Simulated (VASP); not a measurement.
A run of VASP 6.6.1 is set up as follows.

Contents of INCAR:

```
SYSTEM = RuN
ALGO = Normal
EDIFF = 1E-6
ENCUT = 520
GGA = CA
ISIF = 2
ISMEAR = 0
ISPIN = 2
LASPH = .TRUE.
LCHARG = .FALSE.
LDAU = .TRUE.
LDAUJ = 0 0
LDAUL = 2 -1
LDAUPRINT = 1
LDAUTYPE = 2
LDAUU = 5 0
LMAXMIX = 4
LORBIT = 11
LREAL = .FALSE.
LWAVE = .FALSE.
MAGMOM = -0.12 0
NBANDS = 20
NELM = 60
PREC = Accurate
SIGMA = 0.05
```

File KPOINTS:

```
k-points
0
G
  7 7 7
  0 0 0
```

File POSCAR:

```
RuN
1.0
    0.0000000000      2.4474395000      2.4474395000
    2.4474395000      0.0000000000      2.4474395000
    2.4474395000      2.4474395000      0.0000000000
Ru N
1 1
Direct
    0.0000000000      0.0000000000      0.0000000000
    0.2500000000      0.2500000000      0.2500000000
```

Potentials or basis: VASP PAW LDA potentials, release 64 (Ru_pv, N).

Run with:

```console
$ cat potpaw_LDA.64/Ru_pv/POTCAR potpaw_LDA.64/N/POTCAR > POTCAR
$ mpirun -np 1 vasp_std > vasp.out
```

What does it give for the band gap on the k mesh?

None (metal or under the smearing width).

What does it give for the net moment?

0.00 μB per cell.

Eigenvalues of the final occupation matrices:
| site | spin | trace | eigenvalues |
| --- | --- | --- | --- |
| site 1 d | 1 | 2.98 | 0.43 0.43 0.43 0.85 0.85 |
| site 1 d | 2 | 2.98 | 0.43 0.43 0.43 0.85 0.85 |

 The state reached can hang on the start; a lower one may exist.

Run time: the LDA+U single point behind this (2 atoms in its input) needed 21 s of wall time on one MPI rank of Intel Xeon Platinum 8488C (Sapphire Rapids). The host was shared with other jobs.
